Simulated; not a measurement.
Structure: YIn3N4 as one 8-atom ordering (P3m1) on the wurtzite lattice, at its r2SCAN minimum. The symmetry is P3m1 (No. 156, trigonal); a = 3.617 Å, c = 11.460 Å in the conventional setting, 16.23 Å³ an atom. In has 4 N at 2.18–2.19 Å; In has 4 N at 2.16–2.18 Å; In has 4 N at 2.18 Å; Y has 4 N at 2.21–2.30 Å; N has 4 In at 2.18 Å; N has 1 In at 2.16 Å and 3 Y at 2.21 Å; N has 3 In at 2.19 Å and 1 Y at 2.30 Å.

```cif
data_structure
_symmetry_space_group_name_H-M 'P3m1'
_symmetry_Int_Tables_number 156
_cell_length_a 3.6171
_cell_length_b 3.6171
_cell_length_c 11.4600
_cell_angle_alpha 90.000
_cell_angle_beta 90.000
_cell_angle_gamma 120.000
_cell_volume 129.85
loop_
_atom_site_label
_atom_site_type_symbol
_atom_site_symmetry_multiplicity
_atom_site_Wyckoff_symbol
_atom_site_fract_x
_atom_site_fract_y
_atom_site_fract_z
_atom_site_occupancy
In1 In 1 b 0.33333 0.66667 0.00363 1
In2 In 1 b 0.33333 0.66667 0.49374 1
In3 In 1 c 0.66667 0.33333 0.24854 1
Y1 Y 1 c 0.66667 0.33333 0.74447 1
N1 N 1 b 0.33333 0.66667 0.19346 1
N2 N 1 b 0.33333 0.66667 0.68250 1
N3 N 1 c 0.66667 0.33333 0.43864 1
N4 N 1 c 0.66667 0.33333 0.94501 1
```

The questions ask for values computed with a plane-wave code on this geometry. These are computed values for a non-magnetic cell that may be hypothetical; none is a measurement.

Given (12×12×2 mesh): With PBE the valence top lies at A and the conduction bottom at Γ, 0.41 eV higher; the smallest vertical gap, at Γ, is 0.42 eV. Least and direct gap differ so little that the kind isn't settled.

(1) What does r2SCAN give for the gap (12×12×2 mesh)?

(2) What does PBE0 give for the gap (6×6×2 mesh)?

(3) Roughly how does the cost of the PBE+SOC run (12×12×2) compare with r2SCAN's (12×12×2)?

## Answers

(1) With r2SCAN the valence top lies at A and the conduction bottom at Γ, 0.68 eV higher; the smallest vertical gap, at Γ, is 0.69 eV. Least and direct gap differ so little that the kind isn't settled. The gap differs by +0.27 eV from PBE's.

(2) The PBE0 gap is indirect, 1.88 eV (A to Γ), below the direct gap of 1.89 eV at Γ. Least and direct gap differ so little that the kind isn't settled. The gap differs by +1.47 eV from PBE's.

(3) About 4 times as much (80 core-seconds against 19 core-seconds, on 4 threads of AMD EPYC 9R45 96-Core Processor (Zen 5) (shared host)).

Only the levels marked +SOC include spin-orbit coupling.

The meshes of the hybrids are coarse, so their gaps aren't converged to the digits shown.
